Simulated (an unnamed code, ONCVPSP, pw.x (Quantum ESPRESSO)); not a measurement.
Mg (Z = 12): does the ONCV potential hold in the solid?

ONCVPSP 4.0.1 input, shortened (lines: element, Z, core and valence counts, functional; n l f; lmax; l rc ep ncon nbas qcut; lloc lpopt rc5 dvloc0; l nproj debl; icmod fcfact rcfact), PBEsol, scalar-relativistic:

```
  Mg 12.00    3    1  -116133      upf
    1    0    2.00
    2    0    2.00
    2    1    6.00
    3    0    2.00
    2
    0    2.25    0.00    4    8    3.00
    1    2.20    0.19    3    6    4.10
    2    2.15    0.05    4    7    4.90
    4    5    2.00    3.00
    0    2    2.00
    1    2    1.60
    2    2    1.50
    3    3.75    1.15
```

Crystal test: diamond Mg in pw.x 7.5, no spin, 8³ k-points, Fermi–Dirac smearing 0.01 Ry, cutoffs 50/200 Ry. The reference is all-electron LAPW (unnamed code) with the same functional, mesh and smearing; V0 and B0 come from Birch–Murnaghan fits to the pressures at five volumes. Errors are pseudo minus all-electron; Δ is the rms difference of the E(V) curves that follow from these fits, minima aligned, over ±6 % about the mean V0. Mesh and smearing are coarse, so the numbers serve the comparison and aren't converged zero-temperature values; the lattice is a test structure that the element need not adopt.

| V (Å³/atom) | P all-electron (GPa) | P pseudo (GPa) |
| --- | --- | --- |
| 37.049 | 0.66 | 0.71 |
| 38.024 | 0.30 | 0.35 |
| 38.999 | -0.01 | 0.03 |
| 39.974 | -0.29 | -0.25 |
| 40.949 | -0.54 | -0.50 |

All-electron: a0 = 6.780 Å (V0 = 38.96 Å³/atom), B0 = 11.9 GPa.

Pseudopotential: mean pressure error (GPa): +0.04; a0 (Å): 6.788; a0 error (%): +0.11; B0 error (%): -0.7; Δ (meV/atom): 0.3.

Task: At the middle volume, how do free energy and pressure move when the wave cutoff is lowered (ecutrho kept at four times it)?

Result:

```csv
cutoff (Ry),shift of F (meV/atom),shift of P (GPa)
22,+1.4,+0.00
30,+0.9,-0.00
40,+0.2,+0.00
```

The run at the middle volume (29 k-points, 6 iterations) took about 12 s on one core of a shared host (Intel(R) Xeon(R) Platinum 8488C, 96 threads, 372 GiB, load 34).
